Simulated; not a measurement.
## A plane-wave run on YbSi2Os2

input.yaml

```yaml
crystal:
  lattice:
    - [0.0, 3.975847, 0.0]
    - [3.975847, 0.0, 0.0]
    - [1.987923, 1.987923, -4.925763]
  atoms:
    - { symbol: Si, position: [0.375, 0.375, 0.25] }
    - { symbol: Si, position: [0.625, 0.625, 0.75] }
    - { symbol: Yb, position: [0.0, 0.0, 0.0] }
    - { symbol: Os, position: [0.75, 0.25, 0.5] }
    - { symbol: Os, position: [0.25, 0.75, 0.5] }
kpoints:
  mp_grid: { grid: [6, 6, 6], shift: [0, 0, 0] }
  band_path:
    path:
      - [0.0, 0.0, 0.0]
      - [0.5, 0.5, 0.5]
      - [0.5, 0.5, 0.25]
      - [0.0, 0.5, 0.0]
      - [0.0, 0.0, 0.0]
      - [0.0, 0.0, -0.5]
      - [0.0, 0.4185629, -0.29071855]
      - [0.0, 0.5814371, 0.29071855]
      - [0.0, 0.0, 0.0]
      - [0.5, 0.5, 0.5]
      - [0.4185629, 0.5814371, 0.5]
    npoints: 6
magnetization:
  spin_polarized: false
scf:
  occupations: { method: fermi_dirac }
  lower_state_search: "off"
  max_iter: 200
hamiltonian:
  pseudopotentials: { kind: paw }
  xc: pbe
basis:
  ecutwfc: 420
  fft_grid_basis: typed
output:
  forces: true
  stress: true
  eigenvalues: true
  bader: true
  populations: true
  elf: true
  write_potential: true
  volumetric_format: npy
  dos:
    e_range: [-12, 8]
    de: 0.05
    projected: { site_lists: { Os: [Os], Si: [Si], Yb: [Yb] } }
checkpoint:
  read: saved_state
```

The saved state is an earlier solution for the same cell, perhaps on another mesh. 

Parts of the output:

```
Yb: projections on atomic orbitals take those of the free atom [Kr 4d10] 4f14 5s2 5p6 5d0 6s2, of charge +0.00 (hamiltonian.pseudopotentials.projection_atoms); the dataset's partial waves leave at most 1.5e-4 of an orbital's norm unspanned inside its sphere
Pseudopotentials: kind: paw
Pseudopotential: Si, paw, valence charge 4, recommended cutoff 420 eV (normal), Si.paw
Pseudopotential: Yb, paw, valence charge 24, recommended cutoff 420 eV (normal), Yb.paw
Pseudopotential: Os, paw, valence charge 16, recommended cutoff 420 eV (normal), Os.paw
Functional definition: PBE
  exchange = pbe_x(kappa = kappa, mu = beta*pi^2/3)
  correlation = pbe_c(beta = beta)
Crystal: 5 atoms, lattice volume = 77.863 Å³
Basis set: ecut = 420 eV, 1517 PW (Γ), exchange–correlation on 54×54×80 points (8 copies of the dense FFT grid, shifted against one another)
Bands: 39, of which v1, the nominal top of the filled ones, is band 32 counted from 1 (31 counted from 0)
Symmetry: 16 space group operations
Space group: I4/mmm (ITA 139), of the structure as read, at distance tolerance 4.3e-5 Å
k-points: 30 of 216
Initial density: read from a saved state, or passed on in memory by an earlier SCF of this step, an earlier step, the calling program or the single point that the run made first
Functional: x = pbe(κ = 0.804, μ = 0.2195), c = pbe(β = 0.0667)
SCF iter   1: F=—  Δρ=5.15e-3  dr2=2.91e-2
SCF iter   2: F=—  Δρ=2.62e-3  dr2=8.44e-3
SCF iter   3: F=—  Δρ=2.38e-4  dr2=5.86e-5
SCF iter   4: F=—  Δρ=2.04e-4  dr2=2.24e-5
SCF iter   5: F=—  Δρ=4.51e-5  dr2=1.51e-6
SCF iter   6: F=—  Δρ=2.14e-5  dr2=5.71e-7
SCF iter   7: F=—  Δρ=1.34e-5  dr2=2.96e-7
SCF iter   8: F=-37838.3686 eV  Δρ=2.20e-6  dr2=4.15e-9
Free energy (F): -37838.3686 eV
Harris-Foulkes:  -37838.3686 eV  (|F-HF|=6.76e-9)
Internal energy: -37838.1824 eV  (E = F + TS)
E sigma→0 (E₀):  -37838.2755 eV
Entropy (-TS):   -0.1862 eV (-37.249 meV/atom)
Fermi energy:    17.7985 eV
--- Per-component energies (eV) ---
  E_band       = -98.1208
  E_kinetic    = 1588.9678
  E_local      = -8229.9506  (includes V_loc(G=0)·N_el)
  E_nonlocal   = 582.2136
  E_hartree    = 3568.0102
  E_xc         = -819.2181
  E_vxc        = -881.0085  (∫ρ·V_xc dr)
  E_paw        = -26395.4226  (= ΣΔE_a)
  E_vpaw       = -294.3643  (= ΣTr[D̂ρ^β])
  E_aug_tail   = -0.0001  (compensation charges beyond the density's cutoff)
  E_ewald      = -8132.7826
  E_smearing   = -0.1862  (= −TS)
--- Forces (eV/Å), atoms counted from 1 ---
  atom   1  Si     0.0000     0.0000     1.1497
  atom   2  Si     0.0000     0.0000    -1.1497
  atom   3  Yb     0.0000     0.0000     0.0000
  atom   4  Os     0.0000     0.0000     0.0000
  atom   5  Os     0.0000     0.0000     0.0000
--- Stress (GPa, compression-positive) ---
       20.3003       0.0000       0.0000
        0.0000      20.3003       0.0000
        0.0000       0.0000      11.3170
  P = ⅓ Tr σ = 17.3059 GPa (173.059 kbar)
--- Löwdin populations: 5 sites ---
  site symbol       q [e]
     0     Si      3.9646
     1     Si      3.9646
     2     Yb     24.2734
     3     Os     15.6906
     4     Os     15.6906
  spilling = 0.0065 (of n_electrons = 64.0000)
--- Bader charges: 5 sites ---
  site symbol  charge [e]  shift [e]
     0     Si      0.7335     0.0402
     1     Si      0.7335     0.0402
     2     Yb      1.4368     0.0000
     3     Os     -1.4519     0.0402
     4     Os     -1.4519     0.0402
```

Origin: a known structure type with other elements, at an estimated volume, so it need not be a known compound. Caveats: no spin polarisation, so a magnetic state may lie lower; atoms or cell far from equilibrium; f levels without a U or exact exchange are poorly placed.

Time and hardware: the run behind this (5 atoms in its input) needed 63 s of wall time on one thread (processor not recorded). The program was a development build.
